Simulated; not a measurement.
**Strain and the gap of Zn2TeS (ordering on zincblende)**

An ordered 4-atom cell of Zn2TeS on the zincblende lattice (P-4m2), relaxed with r2SCAN in a PAW code. The symmetry is P-4m2 (No. 115, tetragonal); conventional cell a = 4.082 Å, c = 5.724 Å, 23.85 Å³ an atom. Around S lie 4 Zn at 2.39 Å; around Zn lie 2 S at 2.39 Å and 2 Te at 2.60 Å; around Te lie 4 Zn at 2.60 Å.

The axes x, y and z are those of this cell:
```yaml
crystal:
  lattice:
    - [4.08247, 0.00000, 0.00000]
    - [0.00000, 4.08247, 0.00000]
    - [0.00000, 0.00000, 5.72430]
  atoms:
    - { symbol: S, position: [0.00000, 0.00000, 0.00000] }
    - { symbol: Zn, position: [0.00000, 0.50000, 0.78134] }
    - { symbol: Te, position: [0.50000, 0.50000, 0.50000] }
    - { symbol: Zn, position: [0.50000, 0.00000, 0.21866] }
```

Unstrained: PBE gives a direct gap of 0.968 eV at Γ. The r2SCAN gap is direct at Γ: 1.418 eV. The HSE06 gap is direct at Γ: 1.918 eV. Meshes: PBE 6×6×4, r2SCAN 6×6×4, HSE06 4×4×4. Strains are changes of length per length, and xy shears are angles. After each strain the atoms were relaxed again with r2SCAN within the symmetry that the strain leaves, so tilts or polar shifts that break it weren't tested; points keep the names that they have in the unstrained zone. Note: simulated data, non-magnetic, for a generated structure that need not be the stable one.

Changes of the least gap in eV (an overlap counts as a negative gap):
```tsv
strain	volume change (%)	space group	PBE	r2SCAN	HSE06	energy rise, r2SCAN (meV/atom)
xy shear, engineering strain (angle) +0.39 %	0.0	C222	-0.006	-0.006	-0.006	0.0
epitaxial +1.37 % in the xy plane, free normal strain -1.62 %	+1.1	P-4m2	+0.024	+0.029	+0.027	2.2
```

Xy shear, engineering strain (angle) +0.39 %. HSE06: the gap goes from 1.918 to 1.912 eV (-0.006 eV); with r2SCAN the top three valence levels at Γ, grouped 2+1 from the top over 337 meV, become 1+1+1 over 343 meV. Stress change with r2SCAN, compression positive: xx 0.00, yy 0.00, zz 0.00, xy -0.07 GPa.

Epitaxial +1.37 % in the xy plane, free normal strain -1.62 %. HSE06: the gap goes from 1.918 to 1.945 eV (+0.027 eV); with r2SCAN the top three valence levels at Γ, grouped 2+1 from the top over 337 meV, become 2+1 over 208 meV. Stress change with r2SCAN, compression positive: xx -1.04, yy -1.04, zz +0.02 GPa.

No spin-orbit coupling is included; it can move band edges with weight on the heavy atoms by tenths of an eV.

The meshes of the hybrids are coarse, so their gaps aren't converged to the digits shown.

The splittings at Γ are without spin-orbit coupling, which regroups them where it is of like size or larger.

Wall time of the runs with 4 atoms in the input: PBE single point (2 runs), 2.4 to 3.1 s each on 4 threads; PBE band structure, 4.1 s on 2 threads; r2SCAN single point (3 runs), 5 to 7.1 s each on 2 to 4 threads; PBE relaxation, 11 s on 2 threads; r2SCAN relaxation, 16 s on 2 threads; HSE06 single point (3 runs), 45 to 51 s each on 2 to 4 threads. They ran on Arm Neoverse V2 (where recorded). Launch command of the longest: `dft run input.yaml --threads 2 --pin off --max-ram 2211MiB --backend cpu --events-out ev --progress --plain --runs-dir out`. Each time covers all that its run computed. Some hosts were shared, and the program was a development build.
